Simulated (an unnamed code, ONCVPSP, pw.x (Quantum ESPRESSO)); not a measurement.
tungsten (W): one change to the ONCV potential, in the atom and in the bcc crystal

ONCVPSP 4.0.1.1 (patched build) input, shortened (lines: element, Z, core and valence counts, functional; n l f; lmax; l rc ep ncon nbas qcut; lloc lpopt rc5 dvloc0; l nproj debl; icmod fcfact rcfact), PBE, scalar-relativistic:

```
  W 74.00   10    4        4      upf
    1    0    2.00
    2    0    2.00
    2    1    6.00
    3    0    2.00
    3    1    6.00
    3    2   10.00
    4    0    2.00
    4    1    6.00
    4    2   10.00
    4    3   14.00
    5    0    2.00
    5    1    6.00
    5    2    4.00
    6    0    2.00
    2
    0    1.55    0.00    4    7    9.30
    1    2.05    0.00    4    7    8.30
    2    1.65    0.00    3    6    5.30
    4    5    1.15   -1.00
    0    2    2.50
    1    1    4.00
    2    2    1.60
    0    0.00    0.00
```

Change: d: rc 1.55, qcut 5.6, nproj 0; local potential the d channel.

Cutoffs, loose and tight: the cutoffs (Ha) at which the residual kinetic energy of the hardest occupied pseudo-wave falls to 1 and 0.1 mHa per electron. They do not see the model core or the augmentation charge, which bear on the density cutoff. Test errors are all-electron minus pseudo excitation energies from the reference, over the configurations 5s2 5p6 5d4 6s1; 5s2 5p6 5d4 6s0; 5s2 5p6 5d3 6s0; 5s1 5p6 5d4 6s2; variants that change the core or the reference have their own tests.

Crystal test: bcc W in pw.x 7.5, no spin, 14³ k-points, Fermi–Dirac smearing 0.01 Ry, cutoffs set for each file from its atomic test. The reference is all-electron LAPW (unnamed code) with the same functional, mesh and smearing; V0 and B0 come from Birch–Murnaghan fits to the pressures at five volumes. Errors are pseudo minus all-electron; Δ is the rms difference of the E(V) curves that follow from these fits, minima aligned, over ±6 % about the mean V0. Mesh and smearing are coarse, so the numbers serve the comparison and aren't converged zero-temperature values; the lattice is a test structure that the element need not adopt.

All-electron: a0 = 3.184 Å (V0 = 16.15 Å³/atom), B0 = 300.6 GPa.

Problem. Does the change bring the crystal closer to the all-electron result?

Solution. The mean pressure error goes from -9.05 to +12.20 GPa, so the change moves the solid further from the all-electron pressures.

```json
{"quantity": "outcome (atom)", "base": "generated", "changed": "generated"}
{"quantity": "cutoff, loose (atom)", "base": "28 Ha", "changed": "28 Ha"}
{"quantity": "cutoff, tight (atom)", "base": "32 Ha", "changed": "32 Ha"}
{"quantity": "bound ghosts (atom)", "base": "none", "changed": "none"}
{"quantity": "largest test error (meV) (atom)", "base": "-152", "changed": "-252"}
{"quantity": "cutoffs in pw.x (Ry)", "base": "75/300", "changed": "75/300"}
{"quantity": "a0 (Å)", "base": "3.153", "changed": "3.229"}
{"quantity": "a0 error (%)", "base": "-1.00", "changed": "+1.39"}
{"quantity": "B0 error (%)", "base": "+5.8", "changed": "-10.1"}
{"quantity": "Δ (meV/atom)", "base": "32.3", "changed": "42.3"}
{"quantity": "mean pressure error (GPa)", "base": "-9.05", "changed": "+12.20"}
```

Base: This is a poor potential for the solid. Changed file: This is a poor potential for the solid.

Timing: of two of the runs behind this (ONCVPSP), the shorter took 4.8 s of wall time and the longer 5.4 s, on one thread of Arm Neoverse N1. Launch command: `oncvpsp.x < W.dat > W.out`. The machines were shared with other jobs, which can slow a run.
